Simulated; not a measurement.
Base run

Input (lattice in Å, positions in fractions of it)
```yaml
crystal:
  lattice:
    - [0, 2.38, 2.38]
    - [2.38, 0, 2.38]
    - [2.38, 2.38, 0]
  atoms:
    - { symbol: Lu, position: [-0.0042016807, 0.0042016807, 0.0042016807] }
    - { symbol: "N", position: [0.5, 0.5, 0.5] }
kpoints:
  mp_grid: { grid: [8, 8, 8] }
hamiltonian:
  xc: pbe
  pseudopotentials:
    kind: all_electron
    nuclear_model: point
    lapw: { basis_error: "0.25 meV" }
scf:
  occupations: { method: fermi_dirac, width: 0.1 }
  convergence: { dr2_threshold: "1e-9 eV" }
  max_iter: 300
output:
  forces: true
  stress: true
```

All numbers below come from a development build, PBE, all-electron LAPW, point nucleus.

It gives a pressure of 0.22 GPa and an rms force of 0.044 eV/Å.

(1) What changes with a first-order correction from the scalar-relativistic equation to Dirac's equation for the inner shells Lu 4p, Lu 4d and those below them?

Results:

(1) The pressure goes up by 0.04 GPa, the forces move by 0.1 meV/Å (rms).

The k-mesh is modest, so these values aren't fully converged in k.
